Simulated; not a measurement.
ZnO as a honeycomb monolayer was relaxed with 5 functionals, cell and atoms free, the symmetry of the start kept (meshes: PBE 12×12×1, r2SCAN 12×12×1, PBEsol 12×12×1, LDA 12×12×1, HSE06 6×6×1). No spin polarisation. The prototype was imposed, so other structures may be more stable.

The PBE result:
```xyz
2
Lattice="3.2774 0.0000 0.0000 -1.6387 2.8383 0.0000 0.0000 0.0000 24.6000" Properties=species:S:1:pos:R:3 pbc="T T F"
Zn    0.0000    1.8922    8.2000
O     1.6387    0.9461    8.2000
```
The sheet repeats along a and b alone.

In-plane lattice: a = 3.277 Å, b = 3.277 Å, γ = 120.0°; thickness between the outer nuclei 0.00 Å. Zn is surrounded by 3 O at 1.89 Å; O is surrounded by 3 Zn at 1.89 Å.

Task: What lattice does LDA give?

Result: a = 3.197 Å; the area differs by -4.9 % from PBE's. Zn is surrounded by 3 O at 1.85 Å; O is surrounded by 3 Zn at 1.85 Å.

Task: What lattice does HSE06 give?

Result: a = 3.251 Å; the area differs by -1.6 % from PBE's. Zn has 3 O at 1.88 Å; O has 3 Zn at 1.88 Å.

Task: Held at the r2SCAN cell, what mean stress do LDA and PBE find, and does its sign point to their own minimum?

Result: Yes. LDA -2.17 N/m, and its relaxed area is -2.7 % from r2SCAN's; PBE +1.74 N/m, and its relaxed area is +2.3 % from r2SCAN's. Compression counts positive, so a positive stress asks for a larger cell.

Timing: 7 timed runs behind this (inputs of 2 atoms) needed 2.8 to 47 s of wall time each (median 6.5 s), on 2 threads of AMD EPYC 7R13 (Zen 3), plus one NVIDIA H100 GPU for 5 of the runs. For example: LDA single point, 2.8 s on 2 threads; HSE06 relaxation, 47 s on one NVIDIA H100 GPU, with 2 threads. This isn't a like-for-like benchmark. The hosts were shared, so the times are rough. The program was a development build.
